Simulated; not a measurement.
An input:

```yaml
crystal:
  lattice:
    - [0.0, 3.0194834196, 3.0194834196]
    - [3.0194834196, 0.0, 3.0194834196]
    - [3.0194834196, 3.0194834196, 0.0]
  atoms:
    - { symbol: Pt, position: [0.125, 0.125, 0.125] }
    - { symbol: Pt, position: [0.875, 0.875, 0.875] }
hamiltonian:
  xc: revpbe
  pseudopotentials:
    kind: paw
    paw:
      Pt: "pseudopotentials/Pt.paw"
basis:
  ecutwfc: 420
  fft_grid_basis: typed
kpoints:
  mp_grid: { grid: [11, 11, 11], shift: [0, 0, 0] }
magnetization:
  spin_polarized: false
scf:
  occupations: { method: fermi_dirac, width: 0.1 }
  lower_state_search: "off"
output:
  stress: true
  write_density: true
  write_potential: true
  elf: true
  volumetric_format: npy
```

and its output:

```
Engine: dft, aarch64-unknown-linux-gnu
Pseudopotentials: kind: paw
Pseudopotential: Pt, paw, valence charge 18, recommended cutoff 420 eV (normal) 
Functional definition: revPBE
  parameter kappa = 1.245
  parameter beta = 0.06672455060314922
  exchange = pbe_x(kappa = kappa, mu = beta*pi^2/3)
  correlation = pbe_c(beta = beta)
Crystal: 2 atoms, lattice volume = 55.059 Å³
Basis set: ecut = 420 eV, 1067 PW (Γ)
Bands: 22, of which v1, the nominal top of the filled ones, is band 18 counted from 1 (17 counted from 0)
Symmetry: 48 space group operations
Space group: Fd-3m (ITA 227), of the structure as read, at distance tolerance 3.8e-5 Å
k-points: 56 of 1331
Non-local potential: Pt, projectors of the file, l = 0: 3, l = 1: 2, l = 2: 2, l = 3: 1
PAW form: soft (Blöchl's): semilocal exchange-correlation on the pseudo side does not see the compensation charge
PAW frozen core: Pt, regenerated for the run's functional, and the local potential with it (the file was generated under x = pbe(κ = 0.804, μ = 0.2195149727645171), c = pbe(β = 0.06672455060314922))
PAW one-centre angular grid: Pt, 590 points (default); XC on 64 Gauss nodes
Initial density: superposition of atomic densities (neutral atoms: chi_scale 0, normalization atom), corrected by the library's trained network
Initial wavefunctions: pseudopotential atomic-orbital guess
Functional: x = revpbe(κ = 1.245, μ = 0.2195149727645171), c = pbe(β = 0.06672455060314922)
SCF iter   1: F=—  HF=-25063.534755 eV  |F-HF|=—  |Δ(HF+E_count)|=         —  Δρ=5.35e-3  dr2=1.01e-2  ethr=1.77e-3  ⟨swp⟩=5.8  Hψ=5115  notcnv=0
SCF iter   2: F=—  HF=-25063.534598 eV  |F-HF|=—  |Δ(HF+E_count)|=   1.57e-4  Δρ=1.54e-3  dr2=9.00e-4  ethr=2.81e-5  ⟨swp⟩=2.2  Hψ=2264  notcnv=0
SCF iter   3: F=—  HF=-25063.534791 eV  |F-HF|=—  |Δ(HF+E_count)|=   1.93e-4  Δρ=7.31e-4  dr2=3.66e-4  ethr=2.50e-6  ⟨swp⟩=2.0  Hψ=2258  notcnv=0
SCF iter   4: F=—  HF=-25063.534729 eV  |F-HF|=—  |Δ(HF+E_count)|=   6.21e-5  Δρ=3.34e-4  dr2=6.12e-5  ethr=1.02e-6  ⟨swp⟩=2.0  Hψ=1818  notcnv=0
SCF iter   5: F=—  HF=-25063.534728 eV  |F-HF|=—  |Δ(HF+E_count)|=   9.04e-7  Δρ=7.84e-5  dr2=3.47e-6  ethr=1.70e-7  ⟨swp⟩=2.1  Hψ=1653  notcnv=0
SCF iter   6: F=-25063.534728 eV  HF=-25063.534728 eV  |F-HF|=2.80e-8  |Δ(HF+E_count)|=   6.04e-7  Δρ=8.34e-6  dr2=4.23e-8  ethr=2.78e-10  ⟨swp⟩=6.6  Hψ=8074  notcnv=0
SCF 1 converged in 6 iterations: F = -25063.534728 eV  dr2 = 4.23e-8
SCF converged after 6 iterations
Free energy (F): -25063.534728 eV
Harris-Foulkes:  -25063.534728 eV  (|F-HF|=2.80e-8)
Internal energy: -25063.353878 eV  (E = F + TS)
E sigma→0 (E₀):  -25063.444303 eV
Entropy (-TS):   -0.180849 eV (-90.425 meV/atom)
Fermi energy:    10.279231 eV
--- Per-component energies (eV) ---
  E_band       = -699.023216
  E_kinetic    = 1268.243792
  E_local      = -5055.133493  (includes V_loc(G=0)·N_el)
  E_nonlocal   = 400.649130
  E_hartree    = 1931.516044
  E_xc         = -518.796998
  E_vxc        = -598.075526  (∫ρ·V_xc dr)
  E_paw        = -18928.135373  (= ΣΔE_a)
  E_vpaw       = -577.721862  (= ΣTr[D̂ρ^β])
  E_aug_tail   = 0.000398  (compensation charges beyond the density's cutoff)
  E_ewald      = -4161.643352
  E_core_change = -0.054026  (= ΣΔE_core)
  E_smearing   = -0.180849  (= −TS)
  E_closure    = -0.000000  (closes the sum)
  Σ components = -25063.534728   (vs F -25063.534728, Δ=0.00e0)
--- Stress (GPa, compression-positive) ---
       -8.583707       0.000000       0.000000
       -0.000000      -8.583707       0.000000
        0.000000      -0.000000      -8.583707
  P = ⅓ Tr σ = -8.5837 GPa (-85.837 kbar)
--- Band table (eV; the first three rows and the last of 56) ---
  k-point 0: bands = ["-87.6392", "-87.5886", "-41.9635", "-41.9635", "-41.9635", "-41.7186", "-41.7186", "-41.7186", "4.2679", "6.6646", "6.6646", "6.7247", "6.7247", "6.7247", "8.8021", "8.8021", "8.8021", "10.1546", "10.1546", "19.8756", "20.5390", "20.7574"]
  k-point 1: bands = ["-87.6385", "-87.5893", "-41.9654", "-41.9654", "-41.9622", "-41.7200", "-41.7167", "-41.7167", "4.3735", "6.5497", "6.5497", "6.7147", "6.8731", "6.8731", "8.7622", "8.7901", "8.7901", "10.1546", "10.1546", "18.4930", "20.0754", "20.1620"]
  k-point 2: bands = ["-87.6363", "-87.5915", "-41.9702", "-41.9702", "-41.9588", "-41.7239", "-41.7119", "-41.7119", "4.6724", "6.4708", "6.4708", "6.6893", "7.0279", "7.0279", "8.6808", "8.7836", "8.7836", "10.1451", "10.1451", "16.3480", "19.3047", "19.3047"]
  k-point 55: bands = ["-87.6163", "-87.6116", "-42.0085", "-42.0038", "-41.8581", "-41.8262", "-41.6783", "-41.6739", "6.1651", "6.2344", "6.5608", "6.6383", "7.6171", "7.9876", "8.0026", "8.2051", "10.3627", "10.4334", "11.1027", "11.4420", "13.1393", "14.0711"]
```

The revPBE equation of state behind this (2 atoms in its input) took 2.1 s of wall time on 2 threads of Arm Neoverse V1. The host was shared, and the program was a development build.
